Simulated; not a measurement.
Computed with an electronic-structure code, DFT PBE, scalar-relativistic, plane waves, PAW, and for the lanthanide a 4f-in-core norm-conserving potential. All cells share a 770 eV cutoff and Γ-centred k meshes spaced at most about 0.3 Å⁻¹ (about 0.25 or finer for metals, 2π included). No spin polarisation.

These are static total energies at zero pressure.

Compare these two cells of ErB, each relaxed at this level.

1.

```xyz
2
Lattice="0.0000 2.6327 2.6327 2.6327 0.0000 2.6327 2.6327 2.6327 0.0000" Properties=species:S:1:pos:R:3 pbc="T T T"
Er    2.6327    2.6327    2.6327
B     0.0000    0.0000    0.0000
```

2.

```xyz
2
Lattice="3.5945 0.0000 0.0000 -1.7973 3.1130 0.0000 0.0000 0.0000 3.3102" Properties=species:S:1:pos:R:3 pbc="T T T"
Er    0.0000    0.0000    0.0000
B     0.0000    2.0753    1.6551
```

Question: Which is lower in energy, and by how much?

Answer: Cell 1 is lower, by 201 meV/atom. Cell 1 has the rock salt type, space group Fm-3m (No. 225), 18.2 Å³/atom and no gap on its mesh; cell 2 has the tungsten carbide type, space group P-6m2 (No. 187), 18.5 Å³/atom and no gap. Counting B atoms around Er (those within 1.25 times the shortest such distance or 1.15 times the sum of covalent radii, 1.27 where that leaves under three), cell 1 and cell 2 both have Er 6. Even the lower one lies +0.29 eV/atom against the reference forms of the elements (uncorrected), so neither is stable at this level. Both come from invented guesses. The lowest form computed isn't among them: it has the caesium chloride type, space group Pm-3m (No. 221), 15.9 Å³/atom and lies 83 meV/atom below the best shown.

Cells relaxed within their symmetry can be saddle points. Some candidate types were left out of the draw beforehand, so a known form may be missing.

The lanthanide is trivalent by construction, without f bands, f moments or other valences.
